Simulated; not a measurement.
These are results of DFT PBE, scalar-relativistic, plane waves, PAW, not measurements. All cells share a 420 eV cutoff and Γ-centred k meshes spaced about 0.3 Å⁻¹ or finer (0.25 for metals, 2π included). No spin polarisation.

Relaxed structures of In3Sb2As, with energies over the first row. Coordination counts In or Sb atoms around As (for each partner element, those within 1.25 times its shortest distance or 1.15 times the sum of covalent radii, where it is the nearest in units of that sum or under 1.3; a plus sign parts groups by distance over the sum of covalent radii).

| # | form | sites | V (Å³/atom) | coordination | ΔE (meV/atom) |
| --- | --- | --- | --- | --- | --- |
| 1 | P1 | In 1a, 1a, 1a; Sb 1a, 1a; As 1a | 34.8 | As 4 | 0 |
| 2 | P1 | In 1a, 1a, 1a; Sb 1a, 1a; As 1a | 31.0 | As 5 | 55 |
| 3 | P6/mmm | In 2d, 1a; Sb 2c; As 1b | 26.8 | As 8 | 65 |
| 4 | P3m1 | In 1c, 1c, 1a; Sb 1b, 1b; As 1a | 28.9 | As 6+1 | 73 |
| 5 | Cmm2 | In 4e, 2a; Sb 4c; As 2b | 28.7 | As 2 | 118 |

A further structure, relaxed alike:

```cif
data_structure
_symmetry_space_group_name_H-M 'P 1'
_symmetry_Int_Tables_number 1
_cell_length_a 5.3670
_cell_length_b 6.2551
_cell_length_c 6.2551
_cell_angle_alpha 62.726
_cell_angle_beta 90.000
_cell_angle_gamma 90.000
_cell_volume 186.65
loop_
_atom_site_label
_atom_site_type_symbol
_atom_site_fract_x
_atom_site_fract_y
_atom_site_fract_z
_atom_site_occupancy
In1 In 0.00000 0.14319 0.63303 1
In2 In 0.00000 0.63303 0.14319 1
In3 In 0.00000 0.12636 0.12636 1
Sb1 Sb 0.50000 0.45732 0.95294 1
Sb2 Sb 0.50000 0.95294 0.45732 1
As1 As 0.50000 0.41054 0.41054 1
```

Q: Place it among the others.

A: It is the highest, 159 meV/atom above row 1, with space group Amm2 (No. 38) and 31.1 Å³/atom. Counting In or Sb atoms around As, this cell has As 6 and row 1 has As 4. In on a site of symmetry m is surrounded by 4 In at 3.04–3.32 Å, 2 As at 3.13 Å and 2 Sb at 3.32 Å; around In on a site of symmetry mm2 lie 4 In at 3.04–3.22 Å and 4 Sb at 3.26 Å; Sb has 1 As at 2.74 Å, 2 Sb at 3.23–3.28 Å, 4 In at 3.26–3.32 Å and 1 As at 3.54 Å; As is surrounded by 2 Sb at 2.74 Å, 4 In at 3.13 Å and 2 Sb at 3.54 Å.

For metals, differences of a few meV/atom aren't resolved. These runs have no spin–orbit coupling, which can matter for Sb. Cells relaxed within their symmetry can be saddle points.

Time and hardware: 6 of the runs behind this (PBE cell relaxation; inputs of 6 atoms) took 57 s to 14 min of wall time each (median 5.5 min), on 1 to 4 threads of Arm Neoverse V1. Launch command of the longest: `dft run input.yaml --threads 1 --pin off --max-ram 2560MiB --backend cpu --events-out ev --progress --plain --runs-dir out`. The hosts were shared, so the times are rough. The program was a development build.
